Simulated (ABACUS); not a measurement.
Crystal: TePt.

```
Pt Te
1.0
     3.55919    0.00000    0.00000
     0.00000    3.55919    0.00000
     0.00000    0.00000    3.55919
Pt Te
1 1
Direct
  0.00000 0.00000 0.00000
  0.50000 0.50000 0.50000
```

Measurements of this composition are mostly on another form, of space group No. 166.

| Item | Value |
| --- | --- |
| Program | ABACUS 3.10.1 |
| Task | single point |
| Functional | PBE |
| Potentials or basis | PseudoDojo NC SR 0.4.1 PBE standard |
| Cutoff | 1143 eV |
| Density cutoff | 4572 eV |
| Basis | plane waves |
| k mesh | 8 × 8 × 8 |
| Occupations | fermi-dirac, width 0.05 eV |
| Spin | no spin polarisation |

On this cell: pressure -9.6 GPa; largest force zero by symmetry; band gap on the k mesh none (metal or under the smearing width).

The same run follows on a disturbed copy (atoms moved at random, drawn with an rms of 0.05 Å):

```
CELL_PARAMETERS angstrom
3.55919 0.00000 0.00000
0.00000 3.55919 0.00000
0.00000 0.00000 3.55919
ATOMIC_POSITIONS crystal
Pt 0.00925 0.00197 0.99737
Te 0.48835 0.50163 0.50026
```

Task: What changes?

Result: The energy (extrapolated to zero smearing) moves by -1.7 meV/atom; pressure -9.5 GPa; largest force 0.094 eV/Å; band gap on the k mesh none (metal or under the smearing width).

Forces on the atoms (eV/Å):
```
Pt   0.094  0.001 -0.012
Te  -0.094 -0.001  0.012
```

The energy falls, though the first cell shows no forces: that form is unstable against this distortion, unless noise or another electronic state is at work.

Of two timed runs behind this (PBE single point; inputs of 2 atoms), the shorter needed 8.7 s of wall time and the longer 55 s, on 4 MPI ranks of Intel Xeon 6975P-C (Granite Rapids). Launch command: `OMP_NUM_THREADS=1 mpirun -np 4 abacus > log`. The hosts were shared, so the times are rough.
